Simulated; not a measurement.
**Lu on a Ge site in YbGe2Ru2**

Level of theory: PBEsol, no spin polarisation, scalar-relativistic; plane waves to 420 eV (PAW set soft_2), k-mesh 3×3×3.

The relaxed host crystal (no gap at this level of theory):

```
Yb Ru Ge
1.0
    -2.09174    2.09174    4.95830
     2.09174   -2.09174    4.95830
     2.09174    2.09174   -4.95830
Yb Ru Ge
1 2 2
Cartesian
  0.0000 0.0000 0.0000
  0.0000 2.0917 2.4791
  2.0917 0.0000 2.4791
  0.0000 0.0000 3.6837
  0.0000 0.0000 6.2329
```

Supercell of 25 atoms, rows of the matrix [[0,-1,-2],[1,-1,1],[-2,0,-1]] times the cell vectors; Lu on a Ge site at (0.371, 0.371, 0.000) in fractions of the cell above. Atoms are relaxed at the host's cell, from a start shaken by 0.05 Å near the defect.

Distances from the Lu atom (Å), by shell of the perfect crystal:

```csv
shell,perfect crystal,"relaxed, charge 0"
4 Ru,2.41,2.56
1 Ge,2.55,2.69
4 Yb,3.22,3.33
```

```json
{"charge": "0", "gap of the cell on the mesh (eV)": "0.00"}
```

Formation energy of the neutral defect: 2.33 eV, taking atoms from and to the elements' standard states (no corrections for gases), so it belongs to those chemical potentials alone.

Relaxed cell at charge 0:

```
YbGe2Ru2 Lu_Ge charge 0
1.0
    -6.2752   -2.0917    4.9583
    -2.0917    6.2752   -4.9583
     2.0917   -6.2752   -4.9583
Yb Ru Lu Ge
5 10 1 9
Direct
  0.3830 0.5918 0.7847
  0.0071 0.0099 0.9907
  0.2195 0.8039 0.4089
  0.8011 0.2002 0.5992
  0.5950 0.3854 0.2028
  0.6980 0.0685 0.1609
  0.3010 0.4496 0.3486
  0.5002 0.2420 0.7444
  0.1021 0.6463 0.9416
  0.9043 0.8652 0.5710
  0.4945 0.7620 0.2641
  0.1077 0.1718 0.4676
  0.3011 0.9497 0.8486
  0.9045 0.3457 0.0453
  0.6974 0.5425 0.6403
  0.8013 0.8256 0.2249
  0.3919 0.2232 0.4248
  0.6037 0.0261 0.8341
  0.2100 0.4350 0.0315
  0.9986 0.6324 0.6224
  0.8011 0.5551 0.9535
  0.3901 0.9718 0.1676
  0.5978 0.7687 0.5786
  0.2121 0.1799 0.7819
  0.0042 0.3829 0.3708
```

Caveats: 4f shell without a U, which puts 4f levels too near the Fermi level; small supercell, so energies and levels can be off by tenths of an eV; one random start near the defect, so other minima are possible.

Wall-clock times, where recorded: PBEsol single point (25 atoms), 9.5 s; PBEsol cell relaxation (5 atoms), 21 s; PBEsol relaxation (25 atoms), 2.5 min. They ran on 8 threads of Intel Xeon 6975P-C (Granite Rapids). Launch command: `dft run input.yaml --threads 8 --pin off --max-ram 14336MiB --backend cpu --events-out ev --progress --plain --runs-dir out`. This isn't a like-for-like benchmark. The machines were shared, and the program was a development build.
